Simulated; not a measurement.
Li: from a guess to a relaxed structure

Theory: DFT PBE, scalar-relativistic, plane waves, PAW. Cutoff 420 eV, Gaussian smearing, Γ-centred meshes. Cell and atoms relax on a converged mesh. In metals the finer mesh still leaves noise of several meV/atom or more. The steps can't lower the symmetry of their start. No spin polarisation.

Recipe of this trial structure of Li: 5-, 6-connected net of one element (Cmmm, No. 65). Its size is a rough estimate.

```
Li
1.0
     2.61994   -3.74628    0.00000
     2.61994    3.74628    0.00000
     0.00000    0.00000    3.73391
Li
4
Direct
  0.00000 0.50000 0.50000
  0.50000 0.00000 0.50000
  0.74883 0.74883 0.00000
  0.25117 0.25117 0.00000
```

Energies count from the standard state of Li at the same level.

Task: Which structure results?

Result: The symmetry goes from Cmmm (No. 65) to P6/mmm (No. 191), and the primitive cell from 4 to 1 atom. The end has the simple hexagonal type. The volume per atom grows by 10.5 %, from 18.3 to 20.2 Å³. The shortest distance goes from 2.61 Å (Li–Li) to 2.71 Å (Li–Li). The end is written in a standard setting, so origin, axes and order of atoms can differ from the start's. Conventional cell: a = 2.935 Å, c = 2.714 Å. Li is surrounded by 2 Li at 2.71 Å and 6 Li at 2.94 Å.

```
CELL_PARAMETERS angstrom
2.93500 0.00000 0.00000
-1.46750 2.54179 0.00000
0.00000 0.00000 2.71355
ATOMIC_POSITIONS crystal
Li 0.00000 0.00000 0.50000
```

Task: Give its energy and gap.

Result:

* Energy over the standard state: +0.06 eV/atom
* Gap on the 10×10×16 mesh of the 4-atom cell: 0 eV (a metal)

It lies above the standard state, so it could only be metastable.

The last run used Gaussian smearing of 0.10 eV. The end has Cmmm (No. 65) at a tolerance of 0.01 Å; the cell shown is made exact in the group found at 0.05 Å. A later test with randomly moved atoms led to a structure 66 meV/atom lower, so this end is a saddle point or a shallow minimum.

Wall-clock times with 4 atoms in the input, where recorded: PBE single point, 1.2 s; PBE cell relaxation (2 runs), 27 s to 4.4 min each. They ran on one thread of Arm Neoverse V1. Launch command: `dft run input.yaml --threads 1 --pin off --max-ram 2560MiB --backend cpu --events-out ev --progress --plain --runs-dir out`. This isn't a like-for-like benchmark. The hosts were shared, so the times are rough. The program was a development build.
